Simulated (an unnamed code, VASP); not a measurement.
**Cr in VASP and in the unnamed code**

The input INCAR:

```
SYSTEM = Cr
PREC = Accurate
ENCUT = 520
EDIFF = 1E-7
ISMEAR = -1
SIGMA = 0.1
LREAL = .False.
LASPH = .True.
NELM = 100
ALGO = Normal
ISIF = 2
LWAVE = .False.
LCHARG = .False.
GGA = B5
ALDAX = 1.0
AGGAX = 1.0
AGGAC = 1.0
ALDAC = 0.0
NBANDS = 32
```

Contents of KPOINTS:

```
Automatic mesh
0
Gamma
  16 16 4
  0 0 0
```

POSCAR

```
Cr
1.0
    2.5204727940      0.0000000000      0.0000000000
   -1.2602363970      2.1827934692      0.0000000000
    0.0000000000      0.0000000000      8.9520916914
Cr
4
Direct
    0.0000000000      0.0000000000      1.0000000000
    1.0000000000      1.0000000000      0.5000000000
    0.3333333333      0.6666666667      0.2500000000
    0.6666666667      0.3333333333      0.7500000000
```

Input for the unnamed code:

```yaml
crystal:
  lattice:
    - [2.520472794, 0.0, 0.0]
    - [-1.260236397, 2.1827934692, 0.0]
    - [0.0, 0.0, 8.9520916914]
  atoms:
    - { symbol: Cr, position: [0.0, 0.0, 1.0] }
    - { symbol: Cr, position: [1.0, 1.0, 0.5] }
    - { symbol: Cr, position: [0.3333333333, 0.6666666667, 0.25] }
    - { symbol: Cr, position: [0.6666666667, 0.3333333333, 0.75] }
hamiltonian:
  xc: blyp
  pseudopotentials:
    kind: paw
    paw:
      Cr: "pseudopotentials/Cr.paw"
basis:
  ecutwfc: 420
  fft_grid_basis: typed
kpoints:
  mp_grid: { grid: [16, 16, 4], shift: [0, 0, 0] }
magnetization:
  spin_polarized: false
scf:
  occupations: { method: fermi_dirac, width: 0.1 }
  lower_state_search: "off"
output:
  stress: true
  write_density: true
  write_potential: true
  elf: true
  volumetric_format: npy
```

Alike in both runs: task single point; functional BLYP; k mesh 16 × 16 × 4; occupations fermi-dirac, width 0.1 eV; no spin polarisation.

|  | VASP | unnamed code |
| --- | --- | --- |
| version | VASP 6.6.1 | unnamed code |
| potentials or method | VASP PAW PBE potentials, release 64 (Cr_pv) | plane waves (420 eV) with PAW, scalar-relativistic |
| plane-wave cutoff (eV) | 520 | 420 |
| valence electrons in the cell | 48 | 56 |

```csv
,VASP,unnamed code,unnamed code less VASP
pressure (GPa),-0.1,0.0,+0.15
```

The two sets of potentials don't hold the same shells in valence.

Caveats: the PAW data sets were made with another functional, which shifts forces and pressure a little (VASP); the run has no spin polarisation. Spin polarisation is off, so any magnetic state and its effect on volume and gap are missing.

Time and hardware:

- unnamed code: 5.9 s of wall time on 2 threads of an Arm Neoverse V1.

Each time is that of a single run on a host shared with other jobs, which can slow it. A run may also have computed things that aren't shown. The unnamed code was a development build. These times show the scale of the cost.
